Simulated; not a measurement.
# ThAs2 (UAs2 type): other levels of theory at one geometry

One table from this session's results is given with a row withheld; the runs are named, their logs left out.

Method: DFT at several levels, plane waves, PAW.

2 further runs of the same task are left out: 2 that didn't finish.

## The system as given

The structure is tetragonal, space group P4/nmm (No. 129). The conventional cell has a = 4.128 Å, b = 4.128 Å, c = 8.527 Å, α = 90.00°, β = 90.00°, γ = 90.00°. Th (site symmetry 4mm) is surrounded by 9 As at 3.00 to 3.16 Å. As (site symmetry 4mm) is surrounded by 5 Th at 3.00 to 3.06 Å. As (site symmetry -4m2) has 4 As at 2.92 Å and 4 Th at 3.16 Å as nearest neighbours.

As a file:

```xyz
6
Lattice="4.1277 0.0000 0.0000 0.0000 4.1277 0.0000 0.0000 0.0000 8.5272" Properties=species:S:1:pos:R:3 pbc="T T T"
Th    2.0639    0.0000    2.3951
Th    0.0000    2.0639    6.1321
As    2.0639    0.0000    5.4524
As    0.0000    2.0639    3.0748
As    0.0000    0.0000    0.0000
As    2.0639    2.0639    0.0000
```

An earlier run at PBE left this cell at 24.214 Å³/atom and 0.00 GPa (8×8×4 mesh), metallic.

Levels to run: PBE+SOC; r²SCAN; PBEsol; LDA. Hardware: 4 threads of Intel Xeon Platinum 8488C (Sapphire Rapids), shared host.

Set-up of the first run:

Input file input.yaml:

```yaml
crystal:
  lattice:
    - [4.12770442, 0.0, 0.0]
    - [0.0, 4.12770442, 0.0]
    - [0.0, 0.0, 8.5272156662]
  atoms:
    - { symbol: Th, position: [0.5, 0.0, 0.2808798156] }
    - { symbol: Th, position: [0.0, 0.5, 0.7191201844] }
    - { symbol: As, position: [0.5, 0.0, 0.6394140328] }
    - { symbol: As, position: [0.0, 0.5, 0.3605859672] }
    - { symbol: As, position: [0.0, 0.0, 0.0] }
    - { symbol: As, position: [0.5, 0.5, 0.0] }
basis:
  ecutwfc: 420
  ecutrho_ratio: 4
kpoints:
  mp_grid: { grid: [8, 8, 4] }
hamiltonian:
  xc: pbe
scf:
  occupations: { method: gaussian, width: 0.05 }
output:
  forces: true
  stress: true
  eigenvalues: true
  populations: true
  hubbard: { sites: [{ species: Th, l: f }] }
  dos: { projected: true, de: 0.02 }
  write_density: true
  write_potential: true
  elf: true
  volumetric_format: npy
magnetization:
  noncollinear: true
  spin_orbit: true
```

Run with:

```bash
$ dft run input.yaml --threads 4 --pin off --max-ram 8192MiB --backend cpu --events-out ev --progress --plain --runs-dir out
```

Among the steps run: PBE+SOC; r²SCAN; PBEsol; LDA.

One table of the session follows, with a row left open; its other results are not shown here.

| level | pressure (GPa) |
| --- | --- |
| PBE | 0.0 |
| LDA | ? |
| PBEsol | -3.7 |
| PBE+SOC | -0.1 |
| r²SCAN | -0.1 |

Estimate the missing values for LDA.

**Answer.** pressure (GPa): -5.4. In the column «pressure (GPa)» it is the lowest.

The pressure runs from -5.4 GPa (LDA) to 0.0 GPa (PBE); a negative pressure means that level wants a smaller cell, a positive one a larger cell. Total energies of different levels have different zeros and can't be compared.

Wall-clock times with 6 atoms in the input: PBEsol single point, 4.6 s; LDA single point, 5.1 s; r2SCAN single point, 9.7 s; PBE single point, 26 s; PBE single point with spin-orbit coupling, 45 s. They ran on 4 threads of Intel Xeon Platinum 8488C (Sapphire Rapids). Each time covers all that its run computed. The machines were shared, and the program was a development build.
